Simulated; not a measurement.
The system is TiMo.

```
Ti Mo
1.0
     3.16491    0.00000    0.00000
     0.00000    3.16491    0.00000
     0.00000    0.00000    3.16491
Ti Mo
1 1
Cartesian
  1.5825 1.5825 1.5825
  0.0000 0.0000 0.0000
```

The cell was built by a generator and needn't be a form met in nature.

| Item | Value |
| --- | --- |
| Program | unnamed code |
| Task | relaxation of cell and atoms |
| Functional | HSE03 |
| Potentials or basis | built-in PAW |
| Cutoff | 420 eV (not typed: the program's choice for these potentials) |
| k mesh | 4 × 4 × 4 |
| Occupations | fermi-dirac, width 0.05 eV |
| Spin | no spin polarisation |

At the start: volume 15.85 Å³/atom.

Task: How do energy, volume and symmetry change on relaxing?

Result: It ends after 4 steps and the volume is 15.51 Å³/atom (-2.1 %); space group Pm-3m (No. 221, to 0.05 Å).

Step by step:
| step | energy change (eV) | largest force (eV/Å) | volume (Å³) |
| --- | --- | --- | --- |
| 1 | 0.0000 | 0.0000 | 31.70 |
| 2 | -0.0077 | 0.0000 | 31.06 |
| 3 | -0.0077 | 0.0000 | 31.03 |
| 4 | -0.0075 | 0.0000 | 31.03 |

Final structure:
```
Ti Mo
1.0
     3.14233    0.00000    0.00000
     0.00000    3.14233    0.00000
     0.00000    0.00000    3.14233
Ti Mo
1 1
Direct
  0.50000 0.50000 0.50000
  0.00000 0.00000 0.00000
```

Caveat: the k mesh is coarse (spacing up to 0.50 Å⁻¹), so the values aren't converged, least of all with exact exchange; the plane-wave basis is chosen anew once the cell has moved, so the energies of steps on either side of that aren't comparable; the PAW data sets come from PBE, with cores solved anew for the run's functional, which leaves a small shift of forces and pressure.

Cost: the HSE03 cell relaxation behind this (2 atoms in its input) took 62 s of wall time on one NVIDIA H100 GPU, with 2 threads of AMD EPYC 7R13 (Zen 3). The host was shared with other jobs. The program was a development build.
